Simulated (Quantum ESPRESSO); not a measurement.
The system is Al2Cl.

```
CELL_PARAMETERS angstrom
0.00000 2.96262 2.96262
2.96262 0.00000 2.96262
2.96262 2.96262 0.00000
ATOMIC_POSITIONS crystal
Al 0.25000 0.25000 0.25000
Al 0.75000 0.75000 0.75000
Cl 0.00000 0.00000 0.00000
```

The cell was built by a generator and needn't be a form met in nature.

* Program: Quantum ESPRESSO 7.5
* Task: phonons
* Functional: PBE
* Dispersion: D3(BJ)
* Potentials or basis: SPMS 1.0 PBE
* Cutoff: 707 eV
* Density cutoff: 2830 eV
* k mesh: 6 × 6 × 6, shifted
* Occupations: fermi-dirac, width 0.05 eV
* Spin: no spin polarisation
* Mixing beta: 0.5
* Most SCF iterations: 120
* SCF threshold: 6e-10 Ry

The cell and the atoms were relaxed first, to 30.70 Å³/atom (a = 5.069 Å, b = 5.069 Å, c = 5.069 Å, α = 60.00°, β = 60.00°, γ = 60.00°), and the response was taken there.

**Question.** What is the highest optical frequency at the zone centre?

**Answer.** 114 cm⁻¹, a mode of symmetry T2g (Raman).

Optical modes at Γ, degenerate ones joined:
| cm⁻¹ | components | symmetry | active in |
| --- | --- | --- | --- |
| 105i | 3 | T1u | IR |
| 114 | 3 | T2g | Raman |

Caveat: the k mesh is coarse; some modes are imaginary; the volume moved by over 15 % at a fixed basis, so the end points are rough; an odd number of electrons without spin polarisation forces a metal; a magnetic or distorted state may lie lower; pairwise dispersion overbinds metals, which lowers pressure and volume.

The Quantum ESPRESSO run behind this took 9.2 min of wall time on one thread of Arm Neoverse V2. The host was shared, so the time is rough.
